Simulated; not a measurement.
The elements of this relaxed trial crystal are hidden behind letters.

```
lattice vectors (Å)
  -1.7437    1.7437    7.4060
   1.7437   -1.7437    7.4060
   1.7437    1.7437   -7.4060
fractional positions
X 0.0000 0.0000 0.0000
Z 0.6689 0.6689 0.0000
Z 0.3311 0.3311 0.0000
Q 0.2500 0.7500 0.5000
Q 0.9123 0.4123 0.5000
Q 0.5877 0.0877 0.5000
Q 0.4123 0.9123 0.5000
Q 0.0877 0.5877 0.5000
Q 0.7500 0.2500 0.5000
```

Computed with DFT PBE, scalar-relativistic, plane waves, PAW. Plane waves to 420 eV, a 12×12×12 mesh through Γ for the 9-atom cell and 0.02 eV Gaussian smearing; no spin polarisation.

```
Space group                                 : I4/mmm (No. 139)
Conventional cell                           : a = 3.487 Å, c = 14.812 Å
Volume per atom                             : 10.01 Å³
Density                                     : 5.22 g/cm³
Energy over the elements                    : −2.910 eV/atom
Gap on the 12×12×12 mesh of the 9-atom cell : 1.29 eV
```

Energies are uncorrected and count from the elements' standard states at the same level.

Question: X is a d-block element of period 5, Z is a d-block element of period 4 and Q is a p-block element of period 2. Which elements are they?

Answer: X = Zr, Z = Ti, Q = O, so the formula is ZrTi2O6. Density times volume gives a mean mass of 5.22 × 10.01/1.6605 = 31.5 u per atom, and this set has 31.4 u. Around Zr lie 8 O at 2.17 Å, 4 Zr at 3.49 Å and 8 Ti at 3.51 Å; around Ti lie 8 O at 2.12 Å, 8 Ti at 3.44–3.49 Å and 4 Zr at 3.51 Å; O on a site of symmetry -4m2 is surrounded by 4 Ti at 2.12 Å and 6 O at 2.40–2.47 Å; 1 more site not described. Other sets within the hints have nearly the same mass, so mass alone doesn't settle it; this one was computed.

Kohn–Sham gaps at this level usually fall short of measured ones. Symmetry constrained the relaxation, so the result can be a saddle point. Another cell of ZrTi2O6 relaxed alike, in P-3m1, lies 19 meV/atom lower, so this cell isn't the stable form at this level.

Wall time of the runs with 9 atoms in the input, where recorded: PBE single point, 28 s; PBE cell relaxation (3 runs), 66 s to 2.7 min each. They ran on one thread of Arm Neoverse V1. Launch command: `dft run input.yaml --threads 1 --pin off --max-ram 2560MiB --backend cpu --events-out ev --progress --plain --runs-dir out`. Each time covers all that its run computed. The hosts were shared, and the program was a development build.
